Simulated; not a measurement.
**PaO₂ in the fluorite structure**

Method: LDA, scalar-relativistic; collinear spin; PAW, 420 eV, Γ-centred 10×10×10 mesh, 0.05 eV Gaussian smearing. The datasets are the program's generated set soft_2.

```xyz
3
Lattice="0.0000 2.7011 2.7011 2.7011 0.0000 2.7011 2.7011 2.7011 0.0000" Properties=species:S:1:pos:R:3 pbc="T T T"
Pa    0.0000    0.0000    0.0000
O     1.3505    1.3505    1.3505
O     4.0516    4.0516    4.0516
```

The start was a prototype's sites filled with these elements; the Crystallography Open Database holds the compound in this structure.

Magnetic state: non-magnetic, site spin moments none.

The run above is the reference. The same cell was run again with other input settings; several of them aren't fit for production, so the rows show the settings' effect and aren't properties of the material.

```tsv
keys changed	outcome	ΔE (meV/atom)	P (GPa)	gap on the mesh (eV)	cell moment (μB)	largest force component (eV/Å)	SCF iterations	rough core-seconds	new warnings
none (reference)	converged	0.0	-5.7	metal	0.00	0.000	–	–	–
hamiltonian.dispersion: "d3bjatm"; kpoints.mp_grid.grid: [10, 10, 10] → [5, 5, 5]	converged	–	-8.6	metal	0.00	0.000	12	3	dispersion damping borrowed; given moment on shells
```

ΔE is the energy with the smearing extrapolated to zero. It is left out where the change alters the Hamiltonian or the spin treatment. The varied runs start from atomic densities (corrected by the program's trained start where that serves), with the default search for lower states unless a row changes it.

**Question.** What happens with these changes: hamiltonian.hubbard: {"sites": [{"species": "Pa", "l": "f", "u_eff": 3.0}], "double_counting": "amf"}?

**Answer.** outcome converged, P (GPa) -5.5, gap on the mesh (eV) metal, cell moment (μB) 0.00, largest force component (eV/Å) 0.000, SCF iterations 22, rough core-seconds 14, new warnings filled band counts differ across k points.

The pair part of a dispersion correction pulls inward (a three-body part mostly pushes out), and in metals and ionic crystals with large ions it often overbinds.

At this volume the pressure is -5.7 GPa, so the search was stopped short, and this level's equilibrium lies at a smaller volume.

Of the reference: Spin–orbit coupling, which matters for such heavy elements, is left out. The starting moments died out; a magnetic state reached from other starts isn't excluded.
